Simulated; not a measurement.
**What a trial cell of RbW3 relaxes into**

Computed with DFT PBE, scalar-relativistic, plane waves, PAW. Cutoff 420 eV, Γ-centred k mesh, Gaussian smearing, no spin polarisation in the final step.

RbW3 was placed on the AlF3 structure type (R-3c, No. 167), with Rb in place of Al, W in place of F, at a guessed volume.

```yaml
crystal:
  lattice:
    - [3.22081, 1.85953, 5.42024]
    - [-3.22081, 1.85953, 5.42024]
    - [0.00000, -3.71907, 5.42024]
  atoms:
    - { symbol: Rb, position: [0.50000, 0.50000, 0.50000] }
    - { symbol: Rb, position: [0.00000, 0.00000, 0.00000] }
    - { symbol: W, position: [0.17750, 0.32250, 0.75000] }
    - { symbol: W, position: [0.75000, 0.17750, 0.32250] }
    - { symbol: W, position: [0.32250, 0.75000, 0.17750] }
    - { symbol: W, position: [0.82250, 0.67750, 0.25000] }
    - { symbol: W, position: [0.25000, 0.82250, 0.67750] }
    - { symbol: W, position: [0.67750, 0.25000, 0.82250] }
```

Steps on the 3×3×3 mesh (8 atoms). 12 of 13 steps are shown, and the free energy counts from the last. Trial steps that were taken back and renewals of the plane-wave basis can be among the rows.

| step | ΔF (meV/atom) | V (Å³/atom) | P (GPa) | largest force component (eV/Å) |
| --- | --- | --- | --- | --- |
| 1 | 3212.7 | 24.35 | -0.81 | 0.824 |
| 2 | 3037.3 | 23.29 | -2.42 | 1.333 |
| 3 | 2769.3 | 21.68 | -3.13 | 1.941 |
| 4 | 2413.4 | 20.36 | -3.80 | 2.684 |
| 5 | 1930.7 | 19.17 | -0.89 | 4.097 |
| 6 | 1289.3 | 18.51 | 3.08 | 4.854 |
| 8 | 245.9 | 20.38 | 10.56 | 0.621 |
| 9 | 101.4 | 21.65 | -2.00 | 1.600 |
| 10 | 17.6 | 21.44 | 4.22 | 0.245 |
| 11 | 1.9 | 22.25 | 1.49 | 0.170 |
| 12 | 0.3 | 22.59 | 0.03 | 0.025 |
| 13 | 0.0 | 22.59 | 0.02 | 0.027 |

A final relaxation ran on a 6×6×6 mesh. The relaxed crystal, R-3c (No. 167):

```cif
data_structure
_symmetry_space_group_name_H-M 'R-3c:H'
_symmetry_Int_Tables_number 167
_cell_length_a 7.0369
_cell_length_b 7.0369
_cell_length_c 12.6340
_cell_angle_alpha 90.000
_cell_angle_beta 90.000
_cell_angle_gamma 120.000
_cell_volume 541.80
loop_
_atom_site_label
_atom_site_type_symbol
_atom_site_symmetry_multiplicity
_atom_site_Wyckoff_symbol
_atom_site_fract_x
_atom_site_fract_y
_atom_site_fract_z
_atom_site_occupancy
Rb1 Rb 6 b 0.33333 0.66667 0.16667 1
W1 W 18 e 0.53358 0.66667 0.41667 1
```

| Property | Result |
| --- | --- |
| Volume per atom | 22.57 Å³ |
| Density | 11.71 g/cm³ |
| Energy over the elements | 1.99 eV/atom |
| Gap on the 6×6×6 mesh | 0 eV (a metal) |

The zero of energy is the elements' standard structures at the same level; no fitted shifts are applied.

The final run used a 6×6×6 mesh on its 8-atom cell and 0.10 eV smearing. For metals, differences of a few meV/atom aren't resolved. Spin–orbit coupling is left out.

A structure relaxed within its symmetry needn't be a true minimum.

Cost: 3 runs of about 2.3 core-minutes in all, on Arm Neoverse V2 (shared hosts).